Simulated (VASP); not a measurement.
Input of a VASP 6.6.1 run:

The input INCAR:

```
SYSTEM = HfB
PREC = Accurate ; ENCUT = 520
EDIFF = 1E-6 ; ISMEAR = 0
SIGMA = 0.05 ; LREAL = .False.
LASPH = .True. ; NELM = 100
ALGO = Normal ; ISIF = 2
LWAVE = .False. ; LCHARG = .False.
GGA = PE ; NBANDS = 14
```

Contents of KPOINTS:

```
regular mesh
0
Gamma
  12 12 12
  0 0 0
```

The input POSCAR:

```
HfB
1.0
    0.0000000000      2.3100005622      2.3100005622
    2.3100005622      0.0000000000      2.3100005622
    2.3100005622      2.3100005622      0.0000000000
Hf B
1 1
Direct
    0.5000000000      0.5000000000      0.5000000000
    0.0000000000      0.0000000000      0.0000000000
```

Potentials or basis: VASP PAW PBE potentials, release 64 (Hf_pv, B).

Launch:

```bash
$ cat potpaw_PBE.64/Hf_pv/POTCAR potpaw_PBE.64/B/POTCAR > POTCAR
$ mpirun -np 1 vasp_std > vasp.out
```

Q: Predict the band gap on the k mesh.

A: None (metal or under the smearing width).

Q: What does it give for the pressure?

A: 30.7 GPa.

Caveat: the pressure on the cell as given is tens of GPa. Spin-orbit coupling is left out, which matters for the levels of Hf.

Time and hardware: the PBE single point behind this (2 atoms in its input) took 9.6 s on one MPI rank of Intel Xeon Platinum 8488C (Sapphire Rapids). The host was shared with other jobs.
